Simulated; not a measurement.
## ThTe2 in the fluorite structure

Computed with an electronic-structure code (plane waves, PAW, 420 eV cutoff): PBE, scalar-relativistic, no spin polarisation, Γ-centred 8×8×8 mesh, 0.05 eV Gaussian smearing; PAW files: the program's generated set soft_2.

```
CELL_PARAMETERS angstrom
0.00000 3.77175 3.77175
3.77175 0.00000 3.77175
3.77175 3.77175 0.00000
ATOMIC_POSITIONS crystal
Th 0.00000 0.00000 0.00000
Te 0.25000 0.25000 0.25000
Te 0.75000 0.75000 0.75000
```

The start was a prototype's sites filled with these elements, not a measured cell.

The cell is relaxed to zero pressure at this level.

The cell has space group Fm-3m (read at 0.01 Å). In it the stress is -0.01, -0.01, -0.01, 0.00, 0.00, 0.00 GPa and the largest force component 0.000 eV/Å. Each change below starts from this cell, without further relaxation. Stress is in GPa, positive in compression, in the order xx, yy, zz, yz, xz, xy; energies are counted from the cell above.

Question: One atom was moved along a Cartesian axis, and these forces appeared. Which atom, and about how far?
```tsv
atom	Fx (eV/Å)	Fy	Fz
Th1	0.000	0.000	-0.240
Te2	0.000	0.000	0.120
Te3	0.000	0.000	0.120
```

Answer: Atom 1 (Th) is moved by 0.05 Å along z; the energy changes by 6.0 meV per cell.

Question: One atom was moved along a Cartesian axis, and these forces appeared. Which atom, and about how far?
| atom | Fx (eV/Å) | Fy | Fz |
| --- | --- | --- | --- |
| Th1 | 0.286 | 0.000 | 0.000 |
| Te2 | -0.486 | 0.000 | 0.000 |
| Te3 | 0.200 | 0.000 | 0.000 |

Answer: Atom 2 (Te) is moved by 0.12 Å along x; the energy changes by 29.1 meV per cell.

Question: What stress follows from an engineering strain of 2 % in xz, atoms carried along?

Answer: 0.02, 0.03, 0.02, 0.00, -0.50, 0.00 GPa; the energy changes by 3.4 meV per cell.
| atom | Fx (eV/Å) | Fy | Fz |
| --- | --- | --- | --- |
| Th1 | 0.000 | 0.000 | 0.000 |
| Te2 | 0.000 | -0.125 | 0.000 |
| Te3 | 0.000 | 0.125 | 0.000 |
The change of the stress over the strain gives a clamped-atom stiffness of about 25 GPa for this component.
In a harmonic crystal the energy would rise by V(½Cε² − σ₀ε), with σ₀ the stress of the unstrained cell, = 3.3 meV, which matches.

Question: What stress follows from an engineering strain of 3 % in yz, atoms carried along?

Answer: 0.07, 0.05, 0.05, -0.75, 0.00, 0.00 GPa; the energy changes by 7.5 meV per cell.
```
atom  Fx (eV/Å)     Fy     Fz
 Th1      0.000  0.000  0.000
 Te2     -0.188  0.000  0.000
 Te3      0.188  0.000  0.000
```
The change of the stress over the strain gives a clamped-atom stiffness of about 25 GPa for this component.
In a harmonic crystal the energy would rise by V(½Cε² − σ₀ε), with σ₀ the stress of the unstrained cell, = 7.5 meV, which matches.

Question: All atoms and the cell are disturbed at random:
```xyz
3
Lattice="0.0182 3.8163 3.8097 3.7658 0.0539 3.7740 3.8188 3.8337 0.0009" Properties=species:S:1:pos:R:3 pbc="T T T"
Th    0.0483    0.0490    0.0033
Te    1.8645    1.8905    1.8677
Te    5.6900    5.7645    5.7136
```
Give the energy change, the stress and the forces.

Answer: 32.7 meV per cell; stress -0.56, -0.85, -0.64, -0.02, 0.40, 0.13 GPa. The gap on the mesh goes from 0.86 eV to 0.83 eV.
| atom | Fx (eV/Å) | Fy | Fz |
| --- | --- | --- | --- |
| Th1 | -0.336 | -0.340 | -0.050 |
| Te2 | 0.182 | 0.287 | 0.106 |
| Te3 | 0.154 | 0.053 | -0.057 |

Question: All atoms and the cell are disturbed at random:
```xyz
3
Lattice="-0.0166 3.8616 3.8736 3.7965 0.0298 3.8273 3.7955 3.8143 0.0307" Properties=species:S:1:pos:R:3 pbc="T T T"
Th   -0.0342   -0.0348    0.1243
Te    1.9034    1.9153    1.9185
Te    5.7062    5.8251    5.6888
```
Give the energy change, the stress and the forces.

Answer: 122.4 meV per cell; stress -1.07, -1.43, -1.90, -0.51, 0.35, -0.56 GPa. The gap on the mesh goes from 0.86 eV to 0.77 eV.
| atom | Fx (eV/Å) | Fy | Fz |
| --- | --- | --- | --- |
| Th1 | 0.086 | 0.239 | -0.757 |
| Te2 | -0.199 | -0.018 | 0.190 |
| Te3 | 0.113 | -0.221 | 0.566 |

Semilocal functionals underestimate band gaps, commonly by a third or more. Scalar-relativistic only: spin–orbit splittings of the heavy atoms' levels are missing.

Cost: 7 timed runs behind this (PBE single point; inputs of 3 atoms) took 5.7 to 31 s of wall time each (median 17 s), on 2 threads (processor not recorded). Launch command: `dft run input.yaml --threads 2 --pin off --max-ram 3072MiB --backend cpu --events-out ev --progress --plain --runs-dir out`. The program was a development build.
